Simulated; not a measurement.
Method: DFT PBE, scalar-relativistic, plane waves, PAW. All cells share a 420 eV cutoff and Γ-centred k meshes spaced at most about 0.3 Å⁻¹ (about 0.25 or finer for metals, 2π included). No spin polarisation.

Each guess is relaxed in cell and atoms at zero pressure, on a coarse mesh first where it starts far from rest and then on a converged one. The steps can't lower the symmetry of the start, but it can rise. Energies are static (0 K, no zero-point motion).

Two unrelaxed guesses for SnGe2P2:

A.

```yaml
crystal:
  lattice:
    - [-2.06152, 2.06152, 5.33678]
    - [2.06152, -2.06152, 5.33678]
    - [2.06152, 2.06152, -5.33678]
  atoms:
    - { symbol: Sn, position: [0.00000, 0.00000, 0.00000] }
    - { symbol: Ge, position: [0.36007, 0.36007, 0.00000] }
    - { symbol: Ge, position: [0.63993, 0.63993, 0.00000] }
    - { symbol: P, position: [0.75000, 0.25000, 0.50000] }
    - { symbol: P, position: [0.25000, 0.75000, 0.50000] }
```

B.

```yaml
crystal:
  lattice:
    - [4.33953, 0.00000, 0.00000]
    - [-2.16976, 3.75814, 0.00000]
    - [0.00000, 0.00000, 7.22553]
  atoms:
    - { symbol: Sn, position: [0.00000, 0.00000, 0.00000] }
    - { symbol: Ge, position: [0.33333, 0.66667, 0.61946] }
    - { symbol: Ge, position: [0.66667, 0.33333, 0.38054] }
    - { symbol: P, position: [0.33333, 0.66667, 0.23811] }
    - { symbol: P, position: [0.66667, 0.33333, 0.76189] }
```

Question: Where do they end, and which end is lower?

Answer: A ends lower, by 34 meV/atom. A: I4/mmm at 18.1 Å³/atom → I4/mmm at 20.1 Å³/atom; B: P-3m1 at 23.6 Å³/atom → P-3m1 at 22.5 Å³/atom. The shortest distance is 2.56 Å (Ge–P) in the end of A and 2.60 Å (Ge–P) in the end of B. The end of A holds Ge–Ge pairs (shortest 2.60 Å); in the end of B the shortest Ge–Ge distance is 3.13 Å. End of A. Conventional cell: a = 4.823 Å, c = 8.629 Å. Around Sn lie 2 Ge at 3.02 Å and 8 P at 3.24 Å; Ge is surrounded by 4 P at 2.56 Å, 1 Ge at 2.60 Å and 1 Sn at 3.02 Å; P is surrounded by 4 Ge at 2.56 Å and 4 Sn at 3.24 Å. End of B. Conventional cell: a = 4.264 Å, c = 7.140 Å. Sn has 6 P at 3.02 Å and 6 Ge at 3.58 Å; Ge has 3 P at 2.60 Å, 1 P at 2.79 Å, 3 Ge at 3.13 Å and 3 Sn at 3.58 Å; P is surrounded by 3 Ge at 2.60 Å, 1 Ge at 2.79 Å and 3 Sn at 3.02 Å.

Ends held by symmetry can be saddle points. Even the lowest of the cells shown lies +0.22 eV/atom against the elements. Some types were kept out of the candidates beforehand, so the set may lack a known form.
